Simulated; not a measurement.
Space group P4mm (No. 99). a = 6.974 Å, b = 6.974 Å, c = 5.948 Å, α = 90.00°, β = 90.00°, γ = 90.00°
```tsv
atom	site	symmetry	x	y	z
K	1a	4mm	0.0000	0.0000	0.4017
K	2c	2mm.	0.5000	0.0000	0.9028
Tm	1b	4mm	0.5000	0.5000	0.4030
Bi	1b	4mm	0.5000	0.5000	0.9030
```

Equation of state of this K3TmBi structure (not necessarily the ground state), with shape and atoms relaxed at each volume where symmetry leaves them free. It has no gap at any of these volumes. These are results of DFT PBE, scalar-relativistic, plane waves, PAW, and for the lanthanide a 4f-in-core norm-conserving potential, not measurements.

Settings: cutoff 690 eV, Γ-centred mesh 6×6×6 on the computed 5-atom cell, Gaussian smearing of 0.10 eV; no spin polarisation.

```
V (Å³/atom)  E − E(largest V) (meV/atom)  P (GPa)
     50.916                        16.97     1.63
     52.652                         2.41     1.09
     54.387                        -7.04     0.67
     56.123                       -12.24     0.31
     57.859                       -13.85     0.00
     59.595                       -12.44    -0.26
     61.330                        -8.50    -0.47
     63.645                         0.00    -0.70
```

Problem. Fit a third-order Birch–Murnaghan equation, E = E0 + (9V0B0/16)·[(x − 1)³B0' + (x − 1)²(6 − 4x)] with x = (V0/V)^(2/3), to E(V).

Solution. V0 = 57.87 Å³/atom, B0 = 9 GPa, B0' = 4.8.

Spin-orbit coupling is left out, which matters for the bands of heavy elements.

The cell was found from a structure generator's guess, not taken from experiment.

The lanthanide is trivalent by construction, without f bands, f moments or other valences.

Of two of the runs behind this (PBE cell relaxation; inputs of 5 atoms), the shorter needed 2.5 min of wall time and the longer 7.5 min, on one thread of Arm Neoverse V1. Launch command: `dft run input.yaml --threads 1 --pin off --max-ram 2816MiB --backend cpu --events-out ev --progress --plain --runs-dir out`. The hosts were shared, and the program was a development build.
